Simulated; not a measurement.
All numbers below come from an electronic-structure code, DFT PBE, scalar-relativistic, plane waves, PAW. All cells share a 420 eV cutoff and Γ-centred k meshes spaced at most about 0.3 Å⁻¹ (about 0.25 or finer for metals, 2π included). Cells run with spin keep no moment; the others have no spin polarisation.

Each guess is relaxed in cell and atoms at zero pressure, on a coarse mesh first where it starts far from rest and then on a converged one. The steps can't lower the symmetry of the start, but it can rise. Energies are static (0 K, no zero-point motion).

Two unrelaxed guesses for Te3WCl2:

A.

Space group P4/mmm (No. 123). a = 5.100 Å, b = 5.100 Å, c = 7.641 Å, α = 90.00°, β = 90.00°, γ = 90.00°
```csv
atom,site,symmetry,x,y,z
Te,2e,mmm.,0.5000,0.0000,0.5000
Te,1d,4/mmm,0.5000,0.5000,0.5000
W,1b,4/mmm,0.0000,0.0000,0.5000
Cl,2g,4mm,0.0000,0.0000,0.7352
```

B.

Space group R-3m:H (No. 166). a = 6.503 Å, b = 6.503 Å, c = 13.768 Å, α = 90.00°, β = 90.00°, γ = 120.00°
```csv
atom,site,symmetry,x,y,z
Te,9d,.2/m,0.1667,0.3333,0.8333
W,3a,-3m,0.0000,0.0000,0.0000
Cl,6c,3m,0.3333,0.6667,0.2956
```

Question: Do they relax into the same structure? If not, which is lower?

Answer: No. A ends lower, by 256 meV/atom. A: P4/mmm at 33.1 Å³/atom → P4/mmm at 47.8 Å³/atom; B: R-3m at 28.0 Å³/atom → R-3m at 26.4 Å³/atom. Counting Cl or Te atoms around W (for each partner element, those within 1.25 times its shortest distance or 1.15 times the sum of covalent radii, where it is the nearest in units of that sum or under 1.3), the end of A and the end of B both have W 6. The end of A holds Te–Te nets (shortest 2.89 Å); in the end of B the shortest Te–Te distance is 3.62 Å. End of A. Conventional cell: a = 5.783 Å, c = 8.571 Å. Te on a site of symmetry mmm has 2 Te at 2.89 Å and 2 W at 2.89 Å; W has 2 Cl at 2.29 Å and 4 Te at 2.89 Å; Cl has 1 W at 2.29 Å; 1 more site not described. End of B. Conventional cell: a = 7.242 Å, c = 10.445 Å. Around Te lie 2 W at 2.72 Å and 2 Cl at 2.88 Å; W is surrounded by 6 Te at 2.72 Å; around Cl lie 3 Te at 2.88 Å and 1 Cl at 3.01 Å.

Ends held by symmetry can be saddle points. No dispersion correction is applied, so the spacing and binding between layers, chains or molecules are poorly described (P4/mmm), and this can change margins and order among such cells. Spin–orbit coupling, which can matter for Te and W, is left out.
